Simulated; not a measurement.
**MgTe: relaxed-ion elastic tensor**

These are results of DFT PBE, scalar-relativistic, plane waves, PAW, not measurements. Cutoff 420 eV, 6×6×4 k-points (Γ-centred), fixed occupations. No spin polarisation.

The cell, relaxed at this level:
```yaml
crystal:
  lattice:
    - [4.47434, 0.00000, 0.00000]
    - [-2.23717, 3.87489, 0.00000]
    - [0.00000, 0.00000, 10.53890]
  atoms:
    - { symbol: Mg, position: [0.00000, 0.50000, 0.33333] }
    - { symbol: Mg, position: [0.50000, 0.00000, 0.00000] }
    - { symbol: Mg, position: [0.50000, 0.50000, 0.66667] }
    - { symbol: Te, position: [0.50000, 0.50000, 0.16667] }
    - { symbol: Te, position: [0.00000, 0.50000, 0.83333] }
    - { symbol: Te, position: [0.50000, 0.00000, 0.50000] }
```

The cell was found from a structure generator's guess, not taken from experiment. Spin–orbit coupling is left out, which matters for heavy elements.

(1) Give the relaxed-ion elastic constants (GPa, Voigt order xx yy zz yz xz xy, on the Cartesian axes of the cell above).

(2) Is the crystal stable against homogeneous strain?

(3) And the moduli of a polycrystal (Hill averages)?

## Answers

(1)
C11 = 55.6, C12 = 25.1, C13 = 28.7, C22 = 55.6, C23 = 28.7, C33 = 75.8, C44 = 9.4, C55 = 9.4, C66 = 15.2 GPa; the others vanish.

(2) Yes: the least eigenvalue of the tensor is 9.4 GPa.

(3) B = 39 GPa, G = 13 GPa, E = 36 GPa, ν = 0.35.

Run time: the PBE elastic-constant run behind this (6 atoms in its input) took 5.8 min (wall time) on 4 threads of Arm Neoverse V2, with a peak memory of 0.84 GiB. The command was `dft run input.yaml --threads 4 --pin off --max-ram 8192MiB --backend cpu --events-out ev --progress --plain --runs-dir out`. The host was shared, so the time is rough. The program was a development build.
